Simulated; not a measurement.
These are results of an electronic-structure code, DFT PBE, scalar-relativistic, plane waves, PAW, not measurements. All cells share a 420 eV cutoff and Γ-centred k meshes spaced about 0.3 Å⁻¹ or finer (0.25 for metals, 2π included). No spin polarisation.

Temperature and zero-point effects are left out.

Two relaxed structures of Sn2Ge3:

A.

```yaml
crystal:
  lattice:
    - [3.83379, 0.00000, 0.00000]
    - [-1.91690, 3.32016, 0.00000]
    - [0.00000, 0.00000, 9.25899]
  atoms:
    - { symbol: Sn, position: [0.33333, 0.66667, 0.37447] }
    - { symbol: Sn, position: [0.66667, 0.33333, 0.62553] }
    - { symbol: Ge, position: [0.00000, 0.00000, 0.00000] }
    - { symbol: Ge, position: [0.66667, 0.33333, 0.16526] }
    - { symbol: Ge, position: [0.33333, 0.66667, 0.83474] }
```

B.

```yaml
crystal:
  lattice:
    - [2.02654, 1.17002, 8.33987]
    - [-2.02654, 1.17002, 8.33987]
    - [0.00000, -2.34004, 8.33987]
  atoms:
    - { symbol: Sn, position: [0.60091, 0.60091, 0.60091] }
    - { symbol: Sn, position: [0.39909, 0.39909, 0.39909] }
    - { symbol: Ge, position: [0.18970, 0.18970, 0.18970] }
    - { symbol: Ge, position: [0.81030, 0.81030, 0.81030] }
    - { symbol: Ge, position: [0.00000, 0.00000, 0.00000] }
```

Question: Which is lower in energy, and by how much?

Answer: B is lower, by 34 meV/atom. A has space group P-3m1 (No. 164), 23.6 Å³/atom and no gap on its mesh; B has the tetradymite type, space group R-3m (No. 166), 23.7 Å³/atom and no gap. Counting Ge atoms around Sn (those within 1.25 times the shortest such distance or 1.15 times the sum of covalent radii), A has Sn 3 and B has Sn 6. Even the lower one lies +0.16 eV/atom against the reference forms of the elements (uncorrected), so neither is stable at this level. Both come from trial cells of a structure search.

With atoms moved at random, B came back. A had no clear such test and can be a saddle point.

Of two of the runs behind this (PBE cell relaxation; inputs of 5 atoms), the shorter needed 3.1 min of wall time and the longer 7.2 min, on one thread of Intel Xeon 6975P-C (Granite Rapids). Launch command: `dft run input.yaml --threads 1 --pin off --max-ram 2560MiB --backend cpu --events-out ev --progress --plain --runs-dir out`. The hosts were shared with other jobs. The program was a development build.
